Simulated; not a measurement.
Level of theory: DFT PBE, scalar-relativistic, plane waves, PAW. Settings: cutoff 420 eV, Γ-centred meshes spaced at most about 0.3 Å⁻¹, and about 0.25 Å⁻¹ or finer for metals (2π included), Gaussian smearing. Collinear spin in cells that started with moments and kept them past the coarse steps, no spin elsewhere.

These are static total energies at zero pressure.

Two forms of Al4Fe3Co were relaxed alike.

A. (site moments Fe 0.6 (×2), 0.8 μB)

Space group P4/mmm (No. 123). a = 5.735 Å, b = 5.735 Å, c = 2.869 Å, α = 90.00°, β = 90.00°, γ = 90.00°
```csv
atom,site,symmetry,x,y,z
Al,4j,m.2m,0.2492,0.7508,0.0000
Fe,2e,mmm.,0.0000,0.5000,0.5000
Fe,1d,4/mmm,0.5000,0.5000,0.5000
Co,1b,4/mmm,0.0000,0.0000,0.5000
```

B. (site moments Fe 0.7 (×3) μB)

Space group Im-3m (No. 229). a = 5.736 Å, b = 5.736 Å, c = 5.736 Å, α = 90.00°, β = 90.00°, γ = 90.00°
```csv
atom,site,symmetry,x,y,z
Al,8c,.-3m,0.2500,0.7500,0.2500
Fe,6b,4/mm.m,0.0000,0.5000,0.0000
Co,2a,m-3m,0.0000,0.0000,0.0000
```

Problem. Which placement of the atoms is lower in energy, and by how much?

Solution. They are level within the accuracy (2 meV/atom apart, with B the lower in these runs). The two share one framework of sites and differ in which element sits where. A has space group P4/mmm (No. 123), 11.8 Å³/atom and no gap on its mesh; B has space group Im-3m (No. 229), 11.8 Å³/atom and no gap. Counting all near atoms (those within 1.25 times the shortest distance at each site; a plus sign parts nearer from farther groups), A and B both have Al 8+6, Fe 8+6, Co 8+6. In A, around Al lie 2 Co at 2.48 Å, 6 Fe at 2.48–2.49 Å and 6 Al at 2.86–2.88 Å; Fe on a site of symmetry mmm is surrounded by 8 Al at 2.48 Å, 2 Co at 2.87 Å and 4 Fe at 2.87 Å; around Co lie 8 Al at 2.48 Å, 4 Fe at 2.87 Å and 2 Co at 2.87 Å; 1 more site not described. In B, Al has 2 Co at 2.48 Å, 6 Fe at 2.48 Å and 6 Al at 2.87 Å; Fe is surrounded by 8 Al at 2.48 Å, 2 Co at 2.87 Å and 4 Fe at 2.87 Å; Co has 8 Al at 2.48 Å and 6 Fe at 2.87 Å. Both come from invented guesses.

The k mesh leaves some 4 meV/atom of noise in the energy of each metallic cell. The magnetic state reached may not be the lowest. Cells relaxed within their symmetry can be saddle points.

Of two of the runs behind this (PBE cell relaxation; inputs of 8 atoms), the shorter took 2.8 min of wall time and the longer 8.8 min, on one thread of Intel Xeon at 2.7 GHz. Launch command: `dft run input.yaml --threads 1 --pin off --max-ram 2560MiB --backend cpu --events-out ev --progress --plain --runs-dir out`. The hosts were shared, so the times are rough. The program was a development build.
